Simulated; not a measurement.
One element of this relaxed crystal is hidden as X:

```
cell (Å)
  3.389 0.000 0.000
  0.000 3.389 0.000
  0.000 0.000 3.389
  Cd 0.5000 0.5000 0.5000
  X 0.0000 0.0000 0.0000
```

All-electron LAPW under PBE, scalar-relativistic and without spin polarisation, finds it within 0.06 GPa of zero pressure, with a formation energy of -0.18 eV/atom from the elements, no gap. The structure needn't be the ground state.

Task: Which element is X?

Result: Au, which makes the crystal CdAu. This is the case that was computed; others weren't tested.

Time and hardware: of two timed runs behind this (inputs of 2 atoms), the shorter took 6 s of wall time and the longer 49 s, on one thread of Arm Neoverse V1. The hosts were shared with other jobs. The program was a development build.
